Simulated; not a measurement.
**BO: from a trial structure to a relaxed crystal**

Theory: DFT PBE, scalar-relativistic, plane waves, PAW. Cutoff 420 eV, Γ-centred k mesh, Gaussian smearing, no spin polarisation in the final step.

BO was placed on the tungsten carbide structure type (P-6m2, No. 187), with B in place of W, O in place of C, at a guessed volume.

```
CELL_PARAMETERS angstrom
2.46584 0.00000 0.00000
-1.23292 2.13548 0.00000
0.00000 0.00000 2.40505
ATOMIC_POSITIONS crystal
B 0.00000 0.00000 0.00000
O 0.66667 0.33333 0.50000
```

Cell and atoms relax at zero pressure; the relaxation can't lower the symmetry of the start. After a coarse first stage the cell is made exact in the group found at 0.06 Å.

Energies over the elements count from the elements' standard structures at the same level (O₂ as a molecule), with no empirical corrections.

(1) What does it relax into?

(2) What are its volume, energy, density and gap?

## Answers

(1) It keeps P-6m2 (No. 187). The result has the tungsten carbide structure. Conventional cell: a = 2.503 Å, c = 2.489 Å. Around B lie 6 O at 1.91 Å; O is coordinated by 6 B at 1.91 Å.

Space group P-6m2 (No. 187). a = 2.503 Å, b = 2.503 Å, c = 2.489 Å, α = 90.00°, β = 90.00°, γ = 120.00°
```csv
atom,site,symmetry,x,y,z
B,1a,-6m2,0.0000,0.0000,0.0000
O,1f,-6m2,0.6667,0.3333,0.5000
```

(2) The volume per atom is 6.75 Å³, the density is 3.30 g/cm³ and the energy over the elements is 0.85 eV/atom. The gap on the 24×24×22 mesh is 0 eV (a metal).

The final run used a 24×24×22 mesh on its 2-atom cell and 0.10 eV smearing. For metals, differences of a few meV/atom aren't resolved. Symmetry constrained the relaxation, so the result can be a saddle point.

Cost: 3 runs of about 1.1 core-minutes in all, on Intel Xeon Platinum 8259CL (Skylake/Cascade Lake) (shared hosts).